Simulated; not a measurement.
Start of a relaxation of SnGe₃Te₄:

```yaml
crystal:
  lattice:
    - [4.29562, 0.00000, 0.00000]
    - [0.00000, 4.29562, 0.00000]
    - [0.00000, 0.00000, 12.14985]
  atoms:
    - { symbol: Sn, position: [0.50000, 0.50000, 0.00000] }
    - { symbol: Ge, position: [0.00000, 0.00000, 0.75000] }
    - { symbol: Ge, position: [0.50000, 0.50000, 0.50000] }
    - { symbol: Ge, position: [0.00000, 0.00000, 0.25000] }
    - { symbol: Te, position: [0.00000, 0.00000, 0.50000] }
    - { symbol: Te, position: [0.50000, 0.50000, 0.25000] }
    - { symbol: Te, position: [0.00000, 0.00000, 0.00000] }
    - { symbol: Te, position: [0.50000, 0.50000, 0.75000] }
```

Theory: DFT PBE, scalar-relativistic, plane waves, PAW. Cutoff 420 eV, Gaussian smearing, Γ-centred meshes. Cell and atoms relax first on a coarse mesh and then on a finer one. In between, the cell is made exact in the group found at 0.06 Å. In metals the finer mesh still leaves noise of several meV/atom or more. The steps can't lower the symmetry of their start. No spin polarisation.

A guess keeps its type if space group and coordination stay and the shape of the cell changes little (axis ratios within about 15 %, angles within 6°); the volume may change.

Question: Does this structure survive the relaxation?

Answer: It keeps its type. The symmetry stays P4/mmm (No. 123). The volume per atom grows by 2.3 %, from 28.0 to 28.7 Å³. The shortest distance goes from 3.04 Å (Ge–Te and Sn–Te) to 2.97 Å (Ge–Te). The ratio c/a of the conventional cell changes by a factor of 1.00. Counting neighbours within 15 % of an atom's shortest distance, the start has Ge 6, Sn 6, Te 6 and the end Ge 6, Sn 6, Te 6.

Formation energies are uncorrected and refer to the elements' standard structures at the same level. The references include grey tin.

Question: At what energy does it end?

Answer: −0.11 eV/atom.

The last run used a 10×10×4 mesh (in the run's order of axes) for its 8-atom cell and Gaussian smearing of 0.10 eV. Spin–orbit coupling, which can matter for Te, is left out. The reference form of Te is held partly by dispersion forces, which this level lacks. Symmetry constrained the relaxation, so the result can be a saddle point. Another cell of SnGe3Te4 relaxed alike, in R3m, lies 17 meV/atom lower, so this cell isn't the stable form at this level.

Wall-clock times with 8 atoms in the input, where recorded: PBE single point, 5.2 s; PBE cell relaxation (3 runs), 22 s to 1.7 min each. They ran on one thread of Intel Xeon 6975P-C (Granite Rapids). Launch command: `dft run input.yaml --threads 1 --pin off --max-ram 2560MiB --backend cpu --events-out ev --progress --plain --runs-dir out`. Each time covers all that its run computed. The hosts were shared with other jobs. The program was a development build.
